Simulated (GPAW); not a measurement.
HoTe:

```xyz
2
Lattice="0.0000 3.0360 3.0360 3.0360 0.0000 3.0360 3.0360 3.0360 0.0000" Properties=species:S:1:pos:R:3 pbc="T T T"
Ho    3.0360    3.0360    3.0360
Te    0.0000    0.0000    0.0000
```

The cell comes from a database or a generator and needn't be the stable form of this composition.

Base run:

| Quantity | Value |
| --- | --- |
| Program | GPAW 26.7.0 |
| Functional | r2SCAN |
| Potentials or basis | GPAW PAW data sets (gpaw-data 1.2.1) |
| Cutoff | 600 eV |
| Basis | pw |
| k mesh | 5 × 5 × 5 |
| Occupations | gaussian, width 0.05 eV |
| Spin | collinear spin, ferromagnetic start |
| Starting moments | [4.0, 0.0] μB |
| Hubbard terms | Ho f U = 2.5 eV |

Its results: band gap on the k mesh none (metal or under the smearing width); pressure 4.4 GPa; net moment 3.72 μB per cell; site moments Ho +3.65; Te -0.01 μB.

Problem. The run is repeated on the same cell with these changes: hubbard terms from Ho f U = 2.5 eV to Ho f U = 6 eV. What comes out?

Solution. Band gap on the k mesh none (metal or under the smearing width); pressure 9.6 GPa; net moment 3.10 μB per cell; site moments Ho +3.15; Te -0.02 μB.

Caveats: the cutoff is short for stress and forces, so pressures can be off by a GPa or more; one-centre terms of the f shell are cut off; the magnetic or orbital state may not be the lowest; the PAW data sets were made with another functional, which shifts forces and pressure a little; spin-orbit coupling is left out, which moves the levels of the heavy elements.

Time and hardware: of two timed runs behind this (inputs of 2 atoms), the shorter needed 74 s of wall time and the longer 5.7 min, on one thread of AMD EPYC 7R43 (Zen 3) or Intel Xeon 6975P-C (Granite Rapids). The hosts were shared with other jobs.
